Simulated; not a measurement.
Relaxing zirconium (A15)

Computed with an electronic-structure code, DFT, RPBE, plane waves (420 eV) with PAW, scalar-relativistic. (PAW data from PBE, frozen cores regenerated.)

k-point mesh 5×5×5, Fermi-Dirac smearing 0.1 eV, no spin polarisation. Cell and atoms relax.

Starting structure:

```yaml
crystal:
  lattice:
    - [5.7107831915, 0.0, 0.0]
    - [0.0, 5.7107831915, 0.0]
    - [0.0, 0.0, 5.7107831915]
  atoms:
    - { symbol: Zr, position: [0.0, 0.0, 0.0] }
    - { symbol: Zr, position: [0.5, 0.5, 0.5] }
    - { symbol: Zr, position: [0.25, 0.0, 0.5] }
    - { symbol: Zr, position: [0.75, 0.0, 0.5] }
    - { symbol: Zr, position: [0.5, 0.25, 0.0] }
    - { symbol: Zr, position: [0.5, 0.75, 0.0] }
    - { symbol: Zr, position: [0.0, 0.5, 0.25] }
    - { symbol: Zr, position: [0.0, 0.5, 0.75] }
hamiltonian:
  xc: rpbe
  pseudopotentials:
    kind: paw
    paw:
      Zr: "pseudopotentials/Zr.paw"
basis:
  ecutwfc: 420
  fft_grid_basis: typed
kpoints:
  mp_grid: { grid: [5, 5, 5], shift: [0, 0, 0] }
magnetization:
  spin_polarized: false
scf:
  occupations: { method: fermi_dirac, width: 0.1 }
relax:
  max_steps: 60
  f_tol: 0.01
  cell: {}
```

Q: What cell does the relaxation end in?

A: Pm-3n with a = 5.747 Å; 23.73 Å³ per atom against 23.28 at the start (1.9 %).

Q: How much energy does the relaxation gain?

A: 2.0 meV per atom.

Run time: the RPBE relaxation behind this (8 atoms in its input) took 6.2 s (wall time) on 4 threads of Arm Neoverse V2, with a peak memory of 0.62 GiB. Command: `dft run input.yaml --threads 4 --pin off --max-ram 8192MiB --backend cpu --events-out ev --progress --plain --runs-dir out`. The host was shared with other jobs. The program was a development build.
